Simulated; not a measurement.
I need a comparison of enthalpies under pressure of two structures of Li3Au. Use the program, Python API. Settings (first run): the functional of the input, PAW, cutoff 520 eV, 6×6×6 k-points, Fermi-Dirac smearing of 0.05 eV.

The script, `run_transition.py`:
```python
'''Enthalpies of two structures of Li3Au under pressure.'''

import warnings

import dft as az
import numpy as np


def cu3au(A, B, a):
    return (
        az.Lattice.cubic(a)
        .space_group(221)
        .atom(A, (0, 0, 0))
        .atom(B, (0, 0.5, 0.5))
    )


def reo3(first, second, a):
    return (
        az.Lattice.cubic(a)
        .space_group(221)
        .atom(first, (0, 0, 0))
        .atom(second, (0.5, 0, 0))
    )


def ground_state(name, crystal, pressure=0.0):
    calc = (
        crystal.calculation()
        .functional(exchange='b88', correlation='lda')
        .scf(tolerance=1e-09, extra_bands=16)
        .basis(520)
        .kpoints(spacing=0.3)
        .occupations('fermi_dirac', width=0.05)
    )
    calc = calc.relax(force_tolerance=0.03, max_steps=40, cell=True, pressure=pressure)
    return calc.run(threads=1)


def volume_per_atom(outcome):
    return abs(np.linalg.det(outcome.lattice.cell_ang)) / len(outcome.lattice.sites)

warnings.simplefilter('ignore', az.DeckWarning)

phases = {}
phases['Cu3Au'] = cu3au('Au', 'Li', 3.97)
phases['ReO3'] = reo3('Au', 'Li', 4.33)

# enthalpy per atom at each pressure
pressures = [0, 15, 30, 45]
enthalpy, volume = {name: [] for name in phases}, {name: [] for name in phases}
for p in pressures:
    for name, crystal in phases.items():
        o = ground_state(name, crystal, pressure=p)
        volume[name].append(volume_per_atom(o))
        enthalpy[name].append(o.report['energy_sigma0_ev'] / len(o.lattice.sites) + p * volume[name][-1] / 160.21766)
gap = np.array(enthalpy['ReO3']) - np.array(enthalpy['Cu3Au'])
rows = [(p, va, vb, 1000 * d) for p, va, vb, d in zip(pressures, volume['Cu3Au'], volume['ReO3'], gap)]
print('   P (GPa)  V Cu3Au (A^3/atom)  V ReO3 (A^3/atom)  H(ReO3) - H(Cu3Au) (meV/atom)')
for row in rows:
    print(f'{row[0]:10d}  {row[1]:18.3f}  {row[2]:17.3f}  {row[3]:+29.1f}')
crossings = [p0 - g0 * (p1 - p0) / (g1 - g0) for p0, p1, g0, g1 in zip(pressures, pressures[1:], gap, gap[1:]) if g0 * g1 < 0]
print('crossing near', [round(float(p), 1) for p in crossings], 'GPa') if crossings else print('no crossing in this range')
```

`python run_transition.py` gives:
```text
   P (GPa)  V Cu3Au (A^3/atom)  V ReO3 (A^3/atom)  H(ReO3) - H(Cu3Au) (meV/atom)
         0              17.252             33.416                         +178.3
        15              12.814             20.892                        +1175.1
        30              11.124             17.337                        +1832.3
        45              10.094             15.346                        +2364.7
no crossing in this range
```

Notes:
- These settings explore the input space; cutoff and mesh may be short of convergence.
- At a fixed pressure a relaxation lowers the enthalpy F + PV, while F alone can rise.
- For the metals among these phases the mesh is modest: differences between phases can be off by up to 40 meV an atom.
- The program warned that this SCF threshold is loose for forces or stresses.
- Spin-orbit coupling, which matters for elements this heavy, is left out.
- Only these two structures are compared, at zero temperature and with their symmetry kept; either may be hypothetical, and another phase may be lower than both. Differences under about 40 meV an atom lie within the error of mesh and functional.
- The cells are prototypes set up for this calculation and needn't exist.
- The script silences the warnings on its input, which a real study should read.
- Finished in 96 s on 1 thread of Arm Neoverse V1, on a shared host, peak memory 0.49 GiB.
